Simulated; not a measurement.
The calculation used DFT PBE, scalar-relativistic, plane waves, PAW. All cells share a 420 eV cutoff and Γ-centred k meshes spaced at most about 0.3 Å⁻¹ (about 0.25 or finer for metals, 2π included). No spin polarisation.

Temperature and zero-point effects are left out.

Problem. Order these relaxed structures of SbSeBr3 by energy, lowest first, with the energy over the lowest of them.
A.

```
Sb Se Br
1.0
     5.12797    0.00000    0.00000
    -2.56398    4.44095    0.00000
     0.00000    0.00000    7.02364
Sb Se Br
1 1 3
Direct
  0.00000 0.00000 0.00000
  0.33333 0.66667 0.00000
  0.00000 0.00000 0.50000
  0.66667 0.33333 0.50000
  0.33333 0.66667 0.50000
```

B.

```
Sb Se Br
1.0
     5.57798    0.00000    0.00000
     0.00000    5.57798    0.00000
     0.00000    0.00000    5.57798
Sb Se Br
1 1 3
Direct
  0.50000 0.50000 0.50000
  0.00000 0.00000 0.00000
  0.00000 0.50000 0.50000
  0.50000 0.00000 0.50000
  0.50000 0.50000 0.00000
```

C.

```
Sb Se Br
1.0
     5.36280    0.00000    0.00000
     0.00000    5.36280    0.00000
     0.00000    0.00000    5.36280
Sb Se Br
1 1 3
Direct
  0.00000 0.00000 0.00000
  0.50000 0.50000 0.50000
  0.50000 0.00000 0.50000
  0.00000 0.50000 0.50000
  0.50000 0.50000 0.00000
```

D.

```
Sb Se Br
1.0
     2.63573   -7.65933    0.00000
     2.63573    7.65933    0.00000
     0.00000    0.00000    5.48989
Sb Se Br
1 1 3
Direct
  0.00000 0.00000 0.00000
  0.50000 0.50000 0.00000
  0.00000 0.50000 0.50000
  0.50000 0.00000 0.50000
  0.50000 0.50000 0.50000
```

Solution. B (0 meV/atom), D (87 meV/atom), C (148 meV/atom), A (186 meV/atom). Forms: B cubic perovskite type, Pm-3m; D Cmmm; C cubic perovskite type, Pm-3m; A P-6m2. D holds Br–Br chains (shortest 2.64 Å) (bonds between like non-metal atoms; other contacts aren't counted). All come from invented guesses. The lowest form computed isn't among them: it has space group R3m (No. 160), 62.4 Å³/atom and lies 0.49 eV/atom below the best shown. Even the lowest of the cells shown lies +0.20 eV/atom against the elements.

Weakly bound directions are ill-defined at this level, which has no dispersion term (Cmmm), and this can change margins and order among such cells. Spin–orbit coupling, which can matter for Sb, is left out. Cells relaxed within their symmetry can be saddle points. Some structure types and database cells were kept out of the candidates from the start, so a known form may be missing.
